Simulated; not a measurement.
H started on an O site next to a Hf vacancy in monoclinic HfO2, 95 atoms, charge −2 (first site at 0.464, 0.419, 0.580 in fractions of the cell)

All numbers come from an electronic-structure code (PAW, plane waves, no spin–orbit coupling) at the single k point (¼, ¼, ¼) without its symmetry partners. The atoms were relaxed with PBEsol in a fixed cell; other functionals are single points on those atoms unless said otherwise. The valence top and gap of the host come from its small cell on a dense mesh, with the band extrema sought between the mesh points, lined up by the mean potential, PBEsol gap 3.97 eV, HSE06 gap 5.67 eV. The charge correction uses an assumed dielectric constant of 18.

Cell: a = 10.192 Å, b = 10.353 Å, c = 10.541 Å, α = 90.00°, β = 99.61°, γ = 90.00°.

Nearest atoms after relaxation, from the placed atom (for vacancies from the middle of the vacant sites): Hf at 2.00 Å, Hf at 2.06 Å, O at 2.39 Å, O at 2.63 Å, O at 2.69 Å, O at 2.70 Å, O at 2.82 Å, O at 2.89 Å.

Chemical potentials μ are those of reference phases of the elements at zero temperature by the same functional (the usual solids, diamond for C, grey Sn, and the molecules H2, N2, O2, F2, Cl2, Br2 and S8).

| functional | E(defect) − E(host) − Σ nμ + q·E_VBM (eV) | monopole (eV) | alignment (eV) | formation energy at E_F = VBM (eV) | moment (μB) | wall time, shared host |
| --- | --- | --- | --- | --- | --- | --- |
| PBEsol | 16.73 | 0.44 | 1.05 | 18.22 | 1.0 | 28 s on NVIDIA H100 (relaxation) |
| HSE06 | 19.27 | 0.44 | 1.06 | 20.77 | 1.0 | 110 s on NVIDIA H100 |

HSE06 one-electron levels near the gap (the ten most localised at most), from the host's valence top, not corrected for the charge's images:

| level (eV) | spin | filling | atoms sharing it | element of the atom with most weight |
| --- | --- | --- | --- | --- |
| -0.25 | up | 1.00 | 17.1 | O |
| -0.24 | down | 1.00 | 19.6 | O |
| -0.22 | up | 1.00 | 19.9 | O |
| -0.21 | down | 1.00 | 20.1 | O |
| -0.17 | up | 1.00 | 8.7 | O |
| -0.14 | down | 1.00 | 8.2 | O |
| -0.09 | up | 1.00 | 23.5 | O |
| 0.14 | up | 1.00 | 6.6 | H |
| 0.15 | down | 1.00 | 6.8 | H |
| 2.16 | down | 0.00 | 2.1 | O |

PBEsol tends to spread a hole over several anions where a hybrid would trap it on one, and single points on PBEsol atoms lack that distortion.

All elements are taken at their own reference at once; growth conditions shift these energies, within the limits that competing phases set.

One k point and a cell of this size can leave errors of several tenths of an eV in such numbers.
